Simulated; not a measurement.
**Charge transition levels of Cd started on a Ta site in cubic perovskite KTaO3**

Supercell of 40 atoms (a = 7.971 Å, b = 7.971 Å, c = 7.971 Å, α = 90.00°, β = 90.00°, γ = 90.00°), the single k point (¼, ¼, ¼) without its symmetry partners, the program with PAW and plane waves, without spin–orbit coupling. Each charge state was relaxed with PBEsol; other functionals are single points on PBEsol atoms; where several starts ran, each row takes the lowest. The valence top and gap of the host come from its small cell on a dense mesh, with the band extrema sought between the mesh points, lined up by the mean potential. Energies hold the monopole and alignment terms (assumed dielectric constant 200) and put the Fermi level at the host's valence top.

PBEsol (host gap 2.13 eV):

| charge | energy less that of q = 0 (eV) | moment (μB) | nearest atoms to the placed atom or the middle of the vacant sites (Å) |
| --- | --- | --- | --- |
| 0* | 0.000 | 3.0 | O 2.09, O 2.09, O 2.09, O 2.09, O 2.09, O 2.09 |
| −1* | -0.094 | 2.0 | O 2.09, O 2.09, O 2.09, O 2.09, O 2.09, O 2.09 |
| −2 | 0.258 | 1.0 | O 2.11, O 2.11, O 2.11, O 2.11, O 2.11, O 2.11 |
| −3 | 1.151 | 0 (no spin) | O 2.13, O 2.13, O 2.13, O 2.13, O 2.13, O 2.14 |

(1) Where do the PBEsol transition levels lie? A level (q/q′) is [E(q′) − E(q)]/(q − q′).

r²SCAN (host gap 2.63 eV):

```tsv
charge	energy less that of q = 0 (eV)	moment (μB)	nearest atoms to the placed atom or the middle of the vacant sites (Å)
0*	0.000	3.0	O 2.09, O 2.09, O 2.09, O 2.09, O 2.09, O 2.09
−1	-0.075	2.0	O 2.09, O 2.09, O 2.09, O 2.09, O 2.09, O 2.09
−2	0.504	1.0	O 2.11, O 2.11, O 2.11, O 2.11, O 2.11, O 2.11
−3	1.515	0 (no spin)	O 2.13, O 2.13, O 2.13, O 2.13, O 2.13, O 2.14
```

(2) Where do the r²SCAN transition levels lie? A level (q/q′) is [E(q′) − E(q)]/(q − q′).

HSE06 (host gap 3.59 eV):

```tsv
charge	energy less that of q = −2 (eV)	moment (μB)	nearest atoms to the placed atom or the middle of the vacant sites (Å)
−2	0.000	1.0	O 2.11, O 2.11, O 2.11, O 2.11, O 2.11, O 2.11
−3	1.359	0 (no spin)	O 2.13, O 2.13, O 2.13, O 2.13, O 2.13, O 2.14
```

(3) Where do the HSE06 transition levels lie? A level (q/q′) is [E(q′) − E(q)]/(q − q′).

(4) By HSE06 the formation energies against the elements at the valence top are 15.51 eV (q = −2), 16.88 eV (q = −3). Which of these states is stable with the Fermi level 1.79 eV above the valence top?

* the charge sits partly or wholly in a band of the host, so this cell can't place a level with this state, and a match or miss with it says little.

A level within a few tenths of an eV of an edge may be shallow, or near the edge only because that functional's gap is too small. A cell of this size at one k point can't place a shallow carrier.

Semilocal functionals tend to spread a hole or an electron that a hybrid traps, and a hybrid on PBEsol atoms lacks the distortion that traps it.

The alignment term reaches 0.38 eV here, and the levels are uncertain by a good part of that.

The ideal cubic host may itself distort around the defect, which enters these energies.

By PBEsol the host's top filled band at this k point lies 0.18 eV below the valence top and its lowest empty band 0.80 eV above the conduction edge. By r²SCAN the host's top filled band at this k point lies 0.18 eV below the valence top and its lowest empty band 0.78 eV above the conduction edge. A charge in those bands shifts the levels by as much, and the point-charge term doesn't apply to it.

A level outside the gap means that one of its two charge states isn't stable for a Fermi level in the gap, in this cell.

Answers

(1) Among the charges computed, from the valence top: (0/−1) at -0.09 eV (with a starred state), below the gap; (−1/−2) at 0.35 eV (with a starred state); (−2/−3) at 0.89 eV.

(2) Among the charges computed, from the valence top: (0/−1) at -0.07 eV (with a starred state), below the gap; (−1/−2) at 0.58 eV; (−2/−3) at 1.01 eV.

(3) Among the charges computed, from the valence top: (−2/−3) at 1.36 eV.

(4) E(q) + q·E_F gives 11.93 eV (q = −2), 11.51 eV (q = −3), so q = −3 (charges beyond the list could lie lower).

Cd on the Ta site behaves as a deep acceptor: all three functionals put (−2/−3) inside the gap, in its lower half. The electron count explains this. Cd²⁺ replaces Ta⁵⁺ and brings three electrons too few to fill the oxygen valence shell, so −3 is the charge expected for closed-shell Cd²⁺ among O²⁻ ions. As the filled Cd 4d shell is hard to oxidise, the moment of 1.0 μB at −2 probably belongs to a hole in O 2p orbitals around Cd. The weak positive charge of Cd compared with Ta raises these orbitals above the host's valence band, which makes the last electron costly to add.

The listed Cd–O distances are short for Cd²⁺, a large ion squeezed into a small site. Their slight growth from −2 to −3 fits stronger repulsion between the oxygens once the hole is filled.

The large formation energies refer to elemental Ta, so they don't give the solubility under oxidising conditions, where removing Ta costs much less.

Wall-clock times: PBEsol single point (7 runs), 0.3 to 7.3 s each on 7 to 8 threads, plus one NVIDIA GB300 GPU for 3 of the runs; r2SCAN single point (11 runs), 0.6 to 97 s each on 2 to 8 threads, plus one NVIDIA GB200 or GB300 GPU for 4 of the runs; PBEsol relaxation (4 runs, 40 atoms), 4.8 to 49 s each on one NVIDIA GB200 or H100 GPU, with 2 to 8 threads; HSE06 single point (9 runs), 3.9 s to 7.6 min each on 2 to 8 threads, plus one NVIDIA GB300 or H100 GPU for 5 of the runs. They ran on 2 to 8 threads of AMD EPYC 7R13 or Arm Neoverse V2 (where recorded), plus one NVIDIA GB200 or GB300 or H100 GPU for 16 of the runs. This isn't a like-for-like benchmark. Some machines were shared with other jobs. The program was a development build.
